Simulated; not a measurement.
These are results of DFT PBE, scalar-relativistic, plane waves, PAW, not measurements. Each cell gets a short relaxation within its symmetry: 420 eV, a coarse mesh through Γ, smearing of 0.2 eV, at most 16 steps to 0.08 eV/Å and 0.8 GPa. No spin polarisation. Energies are free energies per atom, good to about 0.1 eV/atom between metallic cells, end volumes are rough, and groups of ends are read at 0.1 Å.

Two unrelaxed guesses for Li3YIr3Pd:

A.

```yaml
crystal:
  lattice:
    - [5.51611, 0.00000, 0.00000]
    - [-2.75806, 4.77709, 0.00000]
    - [0.00000, 0.00000, 4.31064]
  atoms:
    - { symbol: Li, position: [0.61585, 0.00000, 0.50000] }
    - { symbol: Li, position: [0.00000, 0.61585, 0.50000] }
    - { symbol: Li, position: [0.38415, 0.38415, 0.50000] }
    - { symbol: Y, position: [0.00000, 0.00000, 0.00000] }
    - { symbol: Pd, position: [0.00000, 0.00000, 0.50000] }
    - { symbol: Ir, position: [0.41105, 0.00000, 0.00000] }
    - { symbol: Ir, position: [0.00000, 0.41105, 0.00000] }
    - { symbol: Ir, position: [0.58895, 0.58895, 0.00000] }
```

B.

```yaml
crystal:
  lattice:
    - [5.85482, 0.00000, 0.00000]
    - [-2.92741, 5.07043, 0.00000]
    - [0.00000, 0.00000, 4.47506]
  atoms:
    - { symbol: Li, position: [0.51734, 0.00000, 0.00000] }
    - { symbol: Li, position: [0.00000, 0.51734, 0.00000] }
    - { symbol: Li, position: [0.48266, 0.48266, 0.00000] }
    - { symbol: Y, position: [0.00000, 0.00000, 0.50000] }
    - { symbol: Pd, position: [0.00000, 0.00000, 0.00000] }
    - { symbol: Ir, position: [0.63429, 0.00000, 0.50000] }
    - { symbol: Ir, position: [0.00000, 0.63429, 0.50000] }
    - { symbol: Ir, position: [0.36571, 0.36571, 0.50000] }
```

Question: Which is lower as given, and which after relaxing?

Answer: As given, A is lower by 0.37 eV/atom. Relaxed, both fall into the same structure. A goes from P-62m at 14.2 Å³/atom to P6/mmm at 17.2 Å³/atom and gains 1.00 eV/atom. B goes from P-62m at 16.6 Å³/atom to P6/mmm at 17.2 Å³/atom and gains 1.37 eV/atom. The closest pair in A goes from Li–Pd at 2.12 Å to Li–Ir and Y–Pd at 2.63 Å. The closest pair in B goes from Y–Ir at 2.14 Å to Li–Ir and Y–Pd at 2.63 Å. At the end, in A: Li has 2 Ir at 2.63 Å, 2 Pd at 2.75 Å and 4 Li at 2.75 Å; Y is surrounded by 2 Pd at 2.63 Å and 6 Ir at 2.75 Å; around Pd lie 2 Y at 2.63 Å and 6 Li at 2.75 Å; Ir has 2 Li at 2.63 Å, 2 Y at 2.75 Å and 4 Ir at 2.75 Å. The lowest end among all the guesses of this search lies 0.27 eV/atom under the better of the two.

These runs have no spin–orbit coupling, which can matter for Ir.

Timing: of two of the runs behind this (PBE cell relaxation; inputs of 8 atoms), the shorter needed 41 s of wall time and the longer 48 s, on one thread of Intel Xeon 6975P-C (Granite Rapids). Launch command: `dft run input.yaml --threads 1 --pin off --max-ram 2560MiB --backend cpu --events-out ev --progress --plain --runs-dir out`. The hosts were shared with other jobs. The program was a development build.
